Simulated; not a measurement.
# A C vacancy in 4H-SiC, 95 atoms, charge +2 (h site)

All numbers come from an electronic-structure code (PAW, plane waves, no spin–orbit coupling) at the single k point (¼, ¼, ¼) without its symmetry partners. The atoms were relaxed with PBEsol in a fixed cell; other functionals are single points on those atoms unless said otherwise. The valence top and gap of the host come from its small cell on a dense mesh, with the band extrema sought between the mesh points, lined up by the mean potential, PBEsol gap 2.12 eV, r²SCAN gap 2.60 eV. The charge correction uses an assumed dielectric constant of 9.7.

Cell: a = 9.234 Å, b = 10.663 Å, c = 10.076 Å, α = 90.00°, β = 90.00°, γ = 90.00°.

Nearest atoms after relaxation, from the placed atom (for vacancies from the middle of the vacant sites): Si at 1.98 Å, Si at 1.99 Å, Si at 2.00 Å, Si at 2.01 Å, C at 3.06 Å, C at 3.07 Å, C at 3.07 Å, C at 3.07 Å.

Chemical potentials μ are those of reference phases of the elements at zero temperature by the same functional (the usual solids, diamond for C, grey Sn, and the molecules H2, N2, O2, F2, Cl2, Br2 and S8).

```
functional  E(defect) − E(host) − Σ nμ + q·E_VBM (eV)  monopole (eV)  alignment (eV)  formation energy at E_F = VBM (eV)  moment (μB)              wall time, shared host
    PBEsol                                       1.71           0.84           -0.32                                2.23          0.0  7.1 s on NVIDIA GB300 (relaxation)
    r²SCAN                                       1.97           0.84           -0.30                                2.51          0.0                 8 s on NVIDIA GB300
```

r²SCAN one-electron levels near the gap (the ten most localised at most), from the host's valence top, not corrected for the charge's images:

```csv
level (eV),spin,filling,atoms sharing it,element of the atom with most weight
-0.15,up,1.00,58.9,spread
-0.15,down,1.00,58.9,spread
2.06,up,0.00,10.3,Si
2.06,down,0.00,10.3,Si
2.25,up,0.00,12.0,Si
2.25,down,0.00,12.0,Si
2.36,up,0.00,12.6,Si
2.36,down,0.00,12.6,Si
```

All elements are taken at their own reference at once; growth conditions shift these energies, within the limits that competing phases set.

One k point and a cell of this size can leave errors of several tenths of an eV in such numbers.
